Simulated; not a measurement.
What a trial cell of BeCd₄Te relaxes into

Computed with an electronic-structure code, DFT PBE, scalar-relativistic, plane waves, PAW. Cutoff 420 eV, Gaussian smearing, Γ-centred meshes. Cell and atoms relax first on a coarse mesh, the cell is then made exact in the group found at 0.06 to 0.08 Å, and last on a converged mesh; the steps can't lower the symmetry of their start. No spin polarisation.

Recipe of this trial structure of BeCd₄Te: species swapped into a database cell of CrWO4 (Cmmm, No. 65), with Be on the Cr sites, Te on the W sites and Cd on the O sites. Lengths were set from tabulated atomic sizes, so they are only a guess.

```cif
data_structure
_symmetry_space_group_name_H-M 'P 1'
_symmetry_Int_Tables_number 1
_cell_length_a 5.9799
_cell_length_b 5.9799
_cell_length_c 3.7509
_cell_angle_alpha 90.000
_cell_angle_beta 90.000
_cell_angle_gamma 92.048
_cell_volume 134.04
loop_
_atom_site_label
_atom_site_type_symbol
_atom_site_fract_x
_atom_site_fract_y
_atom_site_fract_z
_atom_site_occupancy
Be1 Be 0.50000 0.50000 0.50000 1
Cd1 Cd 0.79530 0.20470 0.50000 1
Cd2 Cd 0.20470 0.79530 0.50000 1
Cd3 Cd 0.70493 0.70493 0.00000 1
Cd4 Cd 0.29507 0.29507 0.00000 1
Te1 Te 0.00000 0.00000 0.00000 1
```

Energies over the elements count from the elements' standard structures at the same level, with no fitted energy shifts.

Question: Where does the relaxation end?

Answer: The symmetry stays Cmmm (No. 65). The volume per atom grows by 26.0 %, from 22.3 to 28.1 Å³. The shortest distance goes from 2.45 Å (Cd–Te) to 2.34 Å (Be–Cd). The end is written in a standard setting, so origin, axes and order of atoms can differ from the start's. Conventional cell: a = 8.969 Å, b = 9.106 Å, c = 4.135 Å. Be is surrounded by 2 Cd at 2.34 Å and 4 Cd at 2.58 Å; around Cd on a site of symmetry 2mm lie 1 Be at 2.34 Å and 2 Te at 2.98 Å; around Cd on a site of symmetry m2m lie 2 Be at 2.58 Å, 1 Te at 3.01 Å and 1 Cd at 3.09 Å; Te is surrounded by 6 Cd at 2.98–3.01 Å.

```
CELL_PARAMETERS angstrom
4.48425 -4.55309 0.00000
4.48425 4.55309 0.00000
0.00000 0.00000 4.13529
ATOMIC_POSITIONS crystal
Be 0.50000 0.50000 0.50000
Cd 0.76115 0.76115 0.50000
Cd 0.23885 0.23885 0.50000
Cd 0.33039 0.66961 0.00000
Cd 0.66961 0.33039 0.00000
Te 0.00000 0.00000 0.00000
```

Question: How does it come out in energy, and is it a metal?

Answer:

| Item | Value |
| --- | --- |
| Energy over the elements | +0.19 eV/atom |
| Gap on the 6×6×8 mesh of the 6-atom cell | 0 eV (a metal) |

It can't be a ground state, since the elements alone are lower.

The last run used Gaussian smearing of 0.10 eV. Spin–orbit coupling, which can matter for Te, is left out. The reference form of Te is held partly by dispersion forces, which this level lacks. A structure relaxed within its symmetry needn't be a true minimum. Another cell of the same search, in P4/nmm, lies 170 meV/atom lower, so this cell isn't the stable form at this level.

Cost: 3 of the runs behind this (PBE cell relaxation; inputs of 6 to 12 atoms) took 19 s to 5.1 min of wall time each, on one thread of Intel Xeon 6975P-C (Granite Rapids). Launch command: `dft run input.yaml --threads 1 --pin off --max-ram 2560MiB --backend cpu --events-out ev --progress --plain --runs-dir out`. The hosts were shared, and the program was a development build.
